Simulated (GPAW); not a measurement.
The system is BaCu.

```xyz
2
Lattice="0.0000 2.9876 2.9876 2.9876 0.0000 2.9876 2.9876 2.9876 0.0000" Properties=species:S:1:pos:R:3 pbc="T T T"
Ba    0.0000    0.0000    0.0000
Cu    2.9876    2.9876    2.9876
```

The cell was built by a generator and needn't be a form met in nature.

| Property | Result |
| --- | --- |
| Program | GPAW 26.7.0 |
| Task | relaxation of cell and atoms |
| Functional | r2SCAN |
| Dispersion | D3(BJ) |
| Potentials or basis | GPAW PAW data sets (gpaw-data 1.2.1) |
| Cutoff | 600 eV |
| Basis | pw |
| k mesh | 8 × 8 × 8 |
| Occupations | fermi-dirac, width 0.05 eV |
| Spin | no spin polarisation |

At the start: pressure 10.4 GPa; volume 26.67 Å³/atom.

Problem. How do energy, volume and symmetry change on relaxing?

Solution. Over 5 steps the energy falls by 223.9 meV/atom and the volume is 35.12 Å³/atom (+31.7 %); space group Fm-3m (No. 225, to 0.05 Å).

The path:
```csv
step,energy change (eV),largest force (eV/Å),pressure (GPa),volume (Å³)
1,0.0000,0.0000,10.42,53.33
2,-0.1189,0.0000,8.42,55.35
3,-0.4370,0.0000,1.10,67.20
4,-0.4474,0.0000,0.18,69.70
5,-0.4478,0.0000,0.01,70.24
```

Final structure:
```
Ba Cu
1.0
     0.00000    3.27476    3.27476
     3.27476    0.00000    3.27476
     3.27476    3.27476    0.00000
Ba Cu
1 1
Direct
  0.00000 0.00000 0.00000
  0.50000 0.50000 0.50000
```

Caveat: with these Cu and Au data sets, volumes or pressures lay over 1.5 % or 2 GPa off other programs in two to four cells of ten; the real-space grid changes only in steps as the cell moves; the volume moved by over 15 % at a fixed basis, so the end points are rough; the PAW data sets were made with another functional, which shifts forces and pressure a little; pairwise dispersion overbinds metals, which lowers pressure and volume.

Time and hardware: the r2SCAN+D3(BJ) cell relaxation behind this (2 atoms in its input) needed 9.2 min of wall time on one thread of Arm Neoverse V2. The host was shared with other jobs, which can slow a run.
